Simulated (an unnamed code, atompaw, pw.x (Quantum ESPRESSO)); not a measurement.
**La: does the PAW (atompaw) potential hold in the solid?**

atompaw 4.2.0.5 input, output lines left out:

```
La 57
GGA-PBESOL scalarrelativistic loggrid 2001 logderivrange -5 5 251
6 6 5 4 0 0
6 0 1
6 1 1
5 2 1
4 3 0
0 0 0
c
c
c
c
v
v
c
c
c
v
v
c
c
v
v
3
3.00 2.85 2.85 1.80
n
n
y
0.85
n
y
0.45
n
bloechl besselshape
4 0 troulliermartins
```

Atomic tests: cutoffs needed: 18 Ry and 30 Ry (the cutoffs (Ry, on a coarse ladder) from which the occupation-weighted sum of valence levels, in a spherical-Bessel basis at the reference potential, stays within 10 and 1 mRy of its value at 400 Ry); ghost test: no extra level below or beside the all-electron valence levels (s, p, d, f tested) (spherical-Bessel basis up to 400 Ry, 20 bohr box); lowest eigenvalue of the overlap operator: 0.46 (s channel).

Crystal test: bcc La in pw.x 7.5, no spin, 11³ k-points, Fermi–Dirac smearing 0.01 Ry, cutoffs 40/400 Ry. The reference is all-electron LAPW (unnamed code) with the same functional, mesh and smearing; V0 and B0 come from Birch–Murnaghan fits to the pressures at five volumes. Errors are pseudo minus all-electron; Δ is the rms difference of the E(V) curves that follow from these fits, minima aligned, over ±6 % about the mean V0. Mesh and smearing are coarse, so the numbers serve the comparison and aren't converged zero-temperature values; the lattice is a test structure that the element need not adopt.

All-electron: a0 = 4.124 Å (V0 = 35.06 Å³/atom), B0 = 27.1 GPa.

**Question.** How far does the potential miss the all-electron equation of state?

**Answer.** mean pressure error (GPa): +0.09; a0 (Å): 4.128; a0 error (%): +0.10; B0 error (%): +0.9; Δ (meV/atom): 0.7.

```csv
V (Å³/atom),P all-electron (GPa),P pseudo (GPa)
33.188,1.59,1.71
34.062,0.81,0.92
34.935,0.10,0.19
35.808,-0.56,-0.48
36.682,-1.15,-1.09
```

**Question.** At the middle volume, how do free energy and pressure move when the wave cutoff is lowered (ecutrho held at 400 Ry)?

**Answer.**

| cutoff (Ry) | shift of F (meV/atom) | shift of P (GPa) |
| --- | --- | --- |
| 18 | +94.0 | -0.67 |
| 24 | +29.1 | -0.46 |
| 32 | +2.7 | -0.07 |

The run at the middle volume (56 k-points, 12 iterations) took about 27 s on one core of a shared host (Intel(R) Xeon(R) 6975P-C, 192 threads, 378 GiB, load 39).
